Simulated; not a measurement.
Method: DFT PBE, scalar-relativistic, plane waves, PAW. Cutoff 420 eV, Γ-centred meshes of about 0.25 Å⁻¹ or finer for metals and 0.3 Å⁻¹ for insulators (2π included), Gaussian smearing. Collinear spin where magnetic atoms keep a moment.

Structures of Li₂RuBr₃, relaxed with PBE:

A. (ferromagnetic moments up to 2.5 μB)

```
Li Ru Br
1.0
     3.81454    0.00000    0.00000
    -1.90727    3.30349    0.00000
     0.00000    0.00000    9.97730
Li Ru Br
2 1 3
Direct
  0.66667 0.33333 0.66022
  0.33333 0.66667 0.33977
  0.00000 0.00000 0.00000
  0.66667 0.33333 0.17663
  0.33333 0.66667 0.82337
  0.00000 0.00000 0.50000
```

B. (ferromagnetic moments up to 0.5 μB)

```
Li Ru Br
1.0
     4.63004    0.00000    0.00000
     0.00000    4.63004    0.00000
     0.00000    0.00000    7.19679
Li Ru Br
2 1 3
Direct
  0.00000 0.50000 0.20507
  0.50000 0.00000 0.79493
  0.50000 0.50000 0.50000
  0.00000 0.50000 0.60466
  0.50000 0.00000 0.39534
  0.00000 0.00000 0.00000
```

C. (ferromagnetic moments up to 1.8 μB)

```
Li Ru Br
1.0
     3.71061    0.00000    0.00000
     0.00000    3.71061    0.00000
     0.00000    0.00000   10.85337
Li Ru Br
2 1 3
Direct
  0.50000 0.00000 0.60431
  0.00000 0.50000 0.39569
  0.50000 0.50000 0.00000
  0.50000 0.00000 0.36130
  0.00000 0.50000 0.63870
  0.00000 0.00000 0.00000
```

With PBE the energies per atom relative to A are: B +60 meV, C +49 meV.

Question: What do the differences become with r2SCAN (500 eV) at these PBE geometries?

Answer: The order stays A < C < B.

```json
{"cell": "A", "group": "P-3m1", "coarse PBE screen (meV/atom, to 10)": "0", "PBE, fine mesh (meV/atom)": "0", "r2SCAN at the PBE cell (meV/atom)": "0", "r2SCAN pressure (GPa)": "0.3", "gap PBE (eV)": "0.00", "gap r2SCAN (eV)": "0.00"}
{"cell": "B", "group": "P-4m2", "coarse PBE screen (meV/atom, to 10)": "50", "PBE, fine mesh (meV/atom)": "60", "r2SCAN at the PBE cell (meV/atom)": "180", "r2SCAN pressure (GPa)": "-0.5", "gap PBE (eV)": "0.00", "gap r2SCAN (eV)": "0.00"}
{"cell": "C", "group": "P-4m2", "coarse PBE screen (meV/atom, to 10)": "50", "PBE, fine mesh (meV/atom)": "49", "r2SCAN at the PBE cell (meV/atom)": "90", "r2SCAN pressure (GPa)": "0.4", "gap PBE (eV)": "0.00", "gap r2SCAN (eV)": "0.00"}
```

Energies count from A, gaps are read on the mesh, and pressure is positive in compression.

The k mesh leaves some 4 meV/atom of noise in the energy of each metallic cell. No dispersion correction is applied, so the spacing and binding between layers, chains or molecules are poorly described (P-4m2 at 24.9 Å³/atom), and this can change margins and order among such cells. Cells relaxed within their symmetry can be saddle points.

Wall-clock times with 6 atoms in the input, where recorded: r2SCAN single point (3 runs), 37 s to 6.4 min each; PBE cell relaxation (3 runs), 45 to 84 s each. They ran on one thread of AMD EPYC 9R45 (Zen 5). Launch command: `dft run input.yaml --threads 1 --pin off --max-ram 2560MiB --backend cpu --events-out ev --progress --plain --runs-dir out`. This isn't a like-for-like benchmark. The hosts were shared, so the times are rough. The program was a development build.
